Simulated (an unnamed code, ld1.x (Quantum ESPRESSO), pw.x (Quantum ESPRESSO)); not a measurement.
Equation-of-state test of one RRKJ potential (niobium (Nb))

| Item | Value |
| --- | --- |
| Element | niobium (Nb) |
| Generator | ld1.x (Quantum ESPRESSO) 7.5 |
| Type | norm-conserving RRKJ (Kleinman–Bylander form) |
| Functional | PBEsol |
| Relativity | scalar-relativistic |
| Frozen core | [Kr] |
| Valence charge | 5 |
| Reference configuration | 4d4 5s1 5p0 |
| Partial waves | 5p (bound, empty): rc 3.50 bohr; 4d (bound): rc 1.55 bohr; 5s (bound): rc 2.90 bohr |
| Local potential | the s channel |
| Core correction | none |

Atomic tests: cutoffs needed: 35 Ry and 70 Ry (the cutoffs (Ry, on a coarse ladder) from which the occupation-weighted sum of valence levels, in a spherical-Bessel basis at the reference potential, stays within 10 and 1 mRy of its value at 400 Ry); ghost test: no extra level below or beside the all-electron valence levels (p, d, s, f tested) (spherical-Bessel basis up to 400 Ry, 20 bohr box); largest excitation error: -178 meV (all-electron minus pseudo) for 4d2 5s0 5p0, out of 7 test configurations.

Crystal test: bcc Nb in pw.x 7.5, no spin, 14³ k-points, Fermi–Dirac smearing 0.01 Ry, cutoffs 85/340 Ry. The reference is all-electron LAPW (unnamed code) with the same functional, mesh and smearing; V0 and B0 come from Birch–Murnaghan fits to the pressures at five volumes. Errors are pseudo minus all-electron; Δ is the rms difference of the E(V) curves that follow from these fits, minima aligned, over ±6 % about the mean V0. Mesh and smearing are coarse, so the numbers serve the comparison and aren't converged zero-temperature values; the lattice is a test structure that the element need not adopt.

All-electron: a0 = 3.275 Å (V0 = 17.57 Å³/atom), B0 = 179.2 GPa.

Task: How far does the potential miss the all-electron equation of state?

Result: mean pressure error (GPa): +11.06. The pressure does not cross zero within the volumes sampled, so no fit is given. The largest radius (3.50 bohr) exceeds half the bond length (2.68 bohr), so the spheres overlap, which is one possible source of error among others. This is a poor potential for the solid.

| V (Å³/atom) | P all-electron (GPa) | P pseudo (GPa) |
| --- | --- | --- |
| 16.688 | 10.05 | 22.62 |
| 17.127 | 4.74 | 16.48 |
| 17.566 | -0.00 | 10.99 |
| 18.005 | -4.24 | 6.07 |
| 18.444 | -8.02 | 1.67 |

Task: At the middle volume, how do free energy and pressure move when the wave cutoff is lowered (ecutrho kept at four times it)?

Result:

```csv
cutoff (Ry),shift of F (meV/atom),shift of P (GPa)
38,+43.6,-0.61
51,+33.3,-0.33
68,+5.5,-0.38
```

The run at the middle volume (104 k-points, 9 iterations) took about 18 s on one core of a shared host (Neoverse-N1, 64 threads, 498 GiB, load 41).
